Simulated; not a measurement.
Stability of a relaxed cell of RbNa2Rh2Au

Atoms and cell were relaxed at zero pressure (30.6 % in volume from the start). The relaxed cell:

```yaml
crystal:
  lattice:
    - [11.45489, 0.00000, 0.00000]
    - [0.00000, 5.48113, 0.00000]
    - [0.00000, 0.00000, 5.37640]
  atoms:
    - { symbol: Rh, position: [0.71348, 0.36674, 0.50000] }
    - { symbol: Rh, position: [0.28652, 0.63326, 0.50000] }
    - { symbol: Rh, position: [0.21348, 0.13326, 0.00000] }
    - { symbol: Rh, position: [0.78652, 0.86674, 0.00000] }
    - { symbol: Au, position: [0.50000, 0.50000, 0.50000] }
    - { symbol: Au, position: [0.00000, 0.00000, 0.00000] }
    - { symbol: Rb, position: [0.50000, 0.00000, 0.00000] }
    - { symbol: Rb, position: [0.00000, 0.50000, 0.50000] }
    - { symbol: Na, position: [0.78974, 0.36550, 0.00000] }
    - { symbol: Na, position: [0.21026, 0.63450, 0.00000] }
    - { symbol: Na, position: [0.28974, 0.13450, 0.50000] }
    - { symbol: Na, position: [0.71026, 0.86550, 0.50000] }
```

Space group Pnnm (No. 58); conventional cell a = 5.481 Å, b = 11.455 Å, c = 5.376 Å, α = 90.00°, β = 90.00°, γ = 90.00°.

Method: PBE, PAW datasets, plane waves to 420 eV, 3×5×6 Γ-centred mesh, fermi-dirac occupations of width 0.100 eV. Spin: none; no U, no spin-orbit coupling.

Problem. Where does it lie against the elements?

Solution. 0.644 eV an atom at 0 K against the elements' lowest computed crystals and the free molecules of gases, with no empirical correction.

Problem. Is it stable against splitting into other phases?

Solution. Among the phases that we computed and relaxed alike, the lowest mixture with other formulas is 17 % Rb + 33 % Rh + 50 % Na$_{2}$Au (shares of atoms). The cell lies 786 meV an atom above it, so it would gain by splitting into them.

The start was: a known structure type with other elements put in, at an estimated volume. An invented cell need not be a known compound.

Caveats: differences under 20 meV an atom lie within the error of meshes and cutoff; no moments were allowed, so a magnetic state may lie lower; the relaxation keeps the start's symmetry, so a distorted cell may lie lower; no spin-orbit coupling, which can move compounds of heavy elements by tens of meV.

Timing: the run behind this (12 atoms in its input) needed 11 min of wall time on 2 threads of Arm Neoverse V1, with a peak memory of 1 GiB. Launch command: `dft run input.yaml --threads 2 --pin off --max-ram 2560MiB --backend cpu --events-out ev --progress --plain --runs-dir out`. The host was shared, so the time is rough. The program was a development build.
